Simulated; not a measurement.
Level of theory: DFT PBE, scalar-relativistic, plane waves, PAW. All cells share a 420 eV cutoff and Γ-centred k meshes spaced at most about 0.3 Å⁻¹ (about 0.25 or finer for metals, 2π included). No spin polarisation.

All energies are static (0 K, no zero-point motion).

Task: Which of these relaxed structures of PtSeS3 is the lowest in energy?
A.

```xyz
5
Lattice="3.8895 0.0000 0.0000 0.0000 3.8895 0.0000 0.0000 0.0000 7.8883" Properties=species:S:1:pos:R:3 pbc="T T T"
Pt    1.9447    1.9447    5.4624
Se    0.0000    0.0000    0.1811
S     0.0000    1.9447    4.1900
S     1.9447    1.9447    7.8477
S     1.9447    0.0000    4.1900
```

B.

```xyz
5
Lattice="3.0256 1.7468 3.2469 -3.0256 1.7468 3.2469 0.0000 -3.4937 3.2469" Properties=species:S:1:pos:R:3 pbc="T T T"
Pt    0.0000    0.0000    0.0000
Se    0.0000    0.0000    4.8704
S     1.1945   -2.0690    4.8704
S    -2.3891    0.0000    4.8704
S     1.1945    2.0690    4.8704
```

C.

```xyz
5
Lattice="4.6901 0.0000 0.0000 0.0000 4.6901 0.0000 0.0000 0.0000 4.6901" Properties=species:S:1:pos:R:3 pbc="T T T"
Pt    2.3451    2.3451    2.3451
Se    0.0000    0.0000    0.0000
S     0.0000    2.3451    2.3451
S     2.3451    2.3451    0.0000
S     2.3451    0.0000    2.3451
```

Result: B. The next of these, A, lies 56 meV/atom higher. Forms: B R32; A P4mm; C cubic perovskite type, Pm-3m. Counting S atoms around Pt and Se (those within 1.25 times the shortest such distance or 1.15 times the sum of covalent radii; the shortest distance is added where it is long for a bond): B has Pt 6, Se 3; A has Pt 5, Se 4 from 2.8 Å; C has Pt 6, Se 12 from 3.3 Å. All come from invented guesses. The lowest form computed isn't among them: it has space group P4mm (No. 99), 21.9 Å³/atom and lies 86 meV/atom below the best shown. Even the lowest of the cells shown lies +0.35 eV/atom against the elements.

No dispersion correction is applied, so the spacing and binding between layers, chains or molecules are poorly described (P4mm), and this can change margins and order among such cells. These runs have no spin–orbit coupling, which can matter for Pt. Cells relaxed within their symmetry can be saddle points. Some candidate types were left out of the draw beforehand, so a known form may be missing.
